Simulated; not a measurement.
**Two states of Ba₂MnMoO₆**

```
CELL_PARAMETERS angstrom
0.11647 4.12948 4.03225
4.13987 0.08599 4.06273
4.22611 4.24620 -0.00026
ATOMIC_POSITIONS crystal
Mn 0.99008 0.00423 0.00022
O 0.71908 0.27471 0.27202
O 0.26544 0.73678 0.26389
O 0.25316 0.73742 0.74494
O 0.75346 0.25345 0.72713
O 0.27266 0.27039 0.72490
O 0.73169 0.76088 0.25270
Mo 0.48909 0.50599 0.49831
Ba 0.25687 0.26141 0.24112
Ba 0.74136 0.75951 0.74443
```

The numbers come from plane-wave PAW DFT: PBE, with on-site exact exchange 0.19 on Mn d, on-site exact exchange 0.21 on Mo d (all-electron-ortho-atomic projectors), 420 eV, 4×4×4 (shifted by 0.5, 0.5, 0.5 steps) k points, fermi-dirac occupations (width 0.1 eV). Nothing was relaxed.

State A: Mn1 up (collinear spin). State B: no moments (no spin polarisation).

Compare the two self-consistent states.

State A is lower by 318.0 meV an atom at zero smearing; in free energy at this smearing B lies +313.0 meV an atom from A.

```json
{"state": "A", "free energy (meV/atom)": "0.0", "largest moment in a small sphere (μB)": "4.01", "net moment (μB/cell)": "4.98", "gap on mesh (eV)": "0.62", "pressure (GPa)": "3.3", "largest force (eV/Å)": "1.93"}
{"state": "B", "free energy (meV/atom)": "313.0", "largest moment in a small sphere (μB)": "0.00", "net moment (μB/cell)": "0.00", "gap on mesh (eV)": "metal", "pressure (GPa)": "-3.5", "largest force (eV/Å)": "2.65"}
```

Origin: a strained cell with displaced atoms, so it need not be a known compound. Caveats: an odd or shifted mesh can miss the band edges, so this level's true gap may be smaller; atoms or cell far from equilibrium; odd electron count without spin polarisation, so a magnetic state may lie lower; the k mesh is coarse if the cell is a metal.

Of two timed runs behind this (inputs of 10 atoms), the shorter took 37 s of wall time and the longer 46 s, on 2 threads (processor not recorded). The program was a development build.
